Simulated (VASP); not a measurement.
# Ni, partial densities around the Fermi level: which settings are enough?

Ni, Fm-3m (no. 225), 1 atom in the cell. PBE, partial densities in energy windows; PAW potentials Ni (PBE set). VASP 6.6.1.

Wanted: states in the windows, as if all were filled within 5 %; shares of the elements in the window within 0.02.

POSCAR:
```
Ni
1.0
    0.0000000000      1.7375729330      1.7375729330
    1.7375729330      0.0000000000      1.7375729330
    1.7375729330      1.7375729330      0.0000000000
Ni
1
Direct
    0.0000000000      0.0000000000      0.0000000000
```

The series start from k mesh: 16 × 16 × 16; Cutoff ENCUT (eV): 500; Smearing SIGMA (eV): 0.05. Each series keeps the choices made before it, and each single choice may use up half of a tolerance. Times cover all steps of a run.

## k mesh

| k mesh | States in the windows, as if all were filled, largest deviation against the largest value | Shares of the elements in the window, largest deviation |
|---|---|---|
| 7 × 7 × 7 | 5.2 % | 0.000 |
| 11 × 11 × 11 | 1.7 % | 0.000 |
| 16 × 16 × 16 | 2.9 % | 0.000 |
| 23 × 23 × 23 (reference) | 0 % | 0.000 |

Chosen: 23 × 23 × 23; the next looser run is off by more than half of the tolerance, so convergence isn't shown beyond this value.

## Cutoff ENCUT (eV)

| Cutoff ENCUT (eV) | States in the windows, as if all were filled, largest deviation against the largest value | Shares of the elements in the window, largest deviation | Time (s) |
|---|---|---|---|
| 300 | 0.18 % | 0.000 | 25 |
| 400 | 0.00047 % | 0.000 | 38 |
| 500 | 0 % | 0.000 | 80 |
| 700 (reference) | 0 % | 0.000 | 101 |

Chosen: 300, the loosest value from which every tighter one stays within half of the tolerance.

## Smearing SIGMA (eV)

| Smearing SIGMA (eV) | States in the windows, as if all were filled, largest deviation against the largest value | Shares of the elements in the window, largest deviation | Time (s) |
|---|---|---|---|
| 0.2 | 2 % | 0.000 | 26 |
| 0.05 | 0.46 % | 0.000 | 25 |
| 0.02 (reference) | 0 % | 0.000 | 26 |

Chosen: 0.2.

These runs use the 23 × 23 × 23 mesh, and narrower widths need denser meshes.

## All choices together

| Input | States in the windows, as if all were filled, largest deviation against the largest value | Shares of the elements in the window, largest deviation | Time (s) |
|---|---|---|---|
| program defaults, k points 0.5 per Å apart (naive) | 5.2 % | 0.000 | 3.4 |
| chosen settings | 1.9 % | 0.000 | 26 |
| reference settings throughout | 0 % | 0.000 | 91 |

The chosen settings stay within the tolerance of the reference run, but the reference itself isn't shown to be converged in: k mesh.

Values of the reference run: States in the windows, as if all were filled: 0.814, 2.129, 0.8558, 0.285 electrons a cell; Shares of the elements in the window: 1, 1, 1, 1.

## The input

INCAR.step1:
```
ALGO     = Normal         # electronic algorithm
EDIFF    = 1E-6           # SCF threshold, eV
ENCUT    = 300            # plane-wave cutoff, eV
GGA      = PE             # functional
ISMEAR   = 0              # smearing method
ISPIN    = 2              # spin polarisation
KPAR     = 2            
LASPH    = T              # aspherical terms in the spheres
LCHARG   = F              # write CHGCAR
LMAXMIX  = 4              # l up to which the mixer works
LREAL    = F              # projectors in reciprocal space
LWAVE    = T              # write WAVECAR
MAGMOM   = 1              # initial moments
NBANDS   = 19             # bands
NELM     = 120            # most SCF steps
PREC     = Accurate       # precision mode
SIGMA    = 0.2            # smearing width, eV
```

INCAR.step2, as INCAR.step1 but for:
```
- KPAR = 2
- LWAVE = T
+ EINT = -0.25 0.25
+ ISTART = 1
+ LPARD = T
+ LWAVE = F
+ NBMOD = -3
```

INCAR.step3, as INCAR.step2 but for:
```
- EINT = -0.25 0.25
+ EINT = -1 0
```

INCAR.step4 to INCAR.step5 change the same tag again: EINT = 0 1, 1 2.

KPOINTS:
```
Automatic mesh
0
Gamma
  23 23 23
  0 0 0
```

Commands (each step's output is kept before the next begins):
```
cat potpaw_PBE.64/Ni/POTCAR > POTCAR
cp INCAR.step1 INCAR
mpirun -np 2 vasp_std > vasp.out
cp INCAR.step2 INCAR
mpirun -np 1 vasp_std > vasp.out
cp INCAR.step3 INCAR
mpirun -np 1 vasp_std > vasp.out
cp INCAR.step4 INCAR
mpirun -np 1 vasp_std > vasp.out
cp INCAR.step5 INCAR
mpirun -np 1 vasp_std > vasp.out
```

The chosen input took VASP 6.6.1 26 s on 2 cores (Intel Xeon Platinum 8375C @ 2.90GHz (Ice Lake)), a shared host.
